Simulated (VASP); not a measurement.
Here is a VASP 6.6.1 calculation.

INCAR

```
PREC = Accurate
ENCUT = 600
EDIFF = 1E-6
ISMEAR = 0
SIGMA = 0.03
LREAL = F
LASPH = T
NELM = 80
ALGO = Normal
ISIF = 3
LWAVE = F
LCHARG = F
GGA = CA
IBRION = 2
NSW = 90
EDIFFG = -0.01
PSTRESS = 307.0
KPAR = 4
```

File KPOINTS:

```
Automatic mesh
0
Gamma
  8 8 4
```

Contents of POSCAR:

```
GaP
1.0
    2.4655000000     -2.3594500000      0.0000000000
    2.4655000000      2.3594500000      0.0000000000
   -2.0953109400      0.0000000000      9.3203798800
Ga P
4 4
Direct
    0.0443000000      0.0443000000      0.3663800000
    0.9557000000      0.9557000000      0.6336200000
    0.2504000000      0.2504000000      0.1189900000
    0.7496000000      0.7496000000      0.8810100000
    0.5549000000      0.5549000000      0.3935000000
    0.4451000000      0.4451000000      0.6065000000
    0.7510000000      0.7510000000      0.1347000000
    0.2490000000      0.2490000000      0.8653000000
```

Potentials or basis: VASP PAW LDA potentials, release 64 (Ga_d, P).

Launch:

```console
$ cat potpaw_LDA.64/Ga_d/POTCAR potpaw_LDA.64/P/POTCAR > POTCAR
$ mpirun -np 4 vasp_std > vasp.out
```

Task: Estimate the relaxed cell.

Result: a = 3.379 Å, b = 3.379 Å, c = 9.309 Å, α = 98.89°, β = 98.89°, γ = 87.39°.

Task: Estimate the relaxed volume.

Result: 12.97 Å³/atom.

Task: Estimate the band gap on the k mesh.

Result: None (metal or under the smearing width).

Task: Predict the space group after relaxing (to 0.05 Å).

Result: C2/m (No. 12).

Stress tensor (GPa, compression positive):
```
30.73  0.00  0.04
 0.00 30.72  0.00
 0.04  0.00 30.61
```

Caveat: the cell is relaxed towards a set pressure, so the enthalpy falls and the energy may rise.

The LDA cell relaxation behind this (8 atoms in its input) took 15 min of wall time on 4 MPI ranks of Intel Xeon Platinum 8559C (Emerald Rapids). The host was shared with other jobs.
